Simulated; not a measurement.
## Vibrational response of MoW

All numbers below come from DFT PBE, scalar-relativistic, plane waves, PAW. Plane waves to 420 eV; Γ-centred k mesh 20×20×20; Fermi-Dirac smearing of 0.15 eV. No spin polarisation. Phonons by linear response, acoustic sum rule imposed.

Relaxed structure:
```
Mo W
1.0
     3.17199    0.00000    0.00000
     0.00000    3.17199    0.00000
     0.00000    0.00000    3.17199
Mo W
1 1
Direct
  0.00000 0.00000 0.00000
  0.50000 0.50000 0.50000
```

The structure comes from a generated guess, relaxed at this level; another structure or a mixture of phases may lie lower. In a metal, frequencies depend on the k mesh and the smearing, soft modes most. Spin–orbit coupling is left out, which matters for heavy elements.

Optical modes at Γ:
| frequency (cm⁻¹) | degeneracy |
| --- | --- |
| 180 | 3 |

All 3 optical modes at Γ are real: no displacement of atoms at fixed cell lowers the energy to second order. Strains and modes at other wave vectors aren't tested by this run.

Time and hardware: the PBE phonon run behind this took 57 s on one thread of Intel Xeon 6975P-C (Granite Rapids), with a peak memory of 1.4 GiB. The host was shared, and the program was a development build.
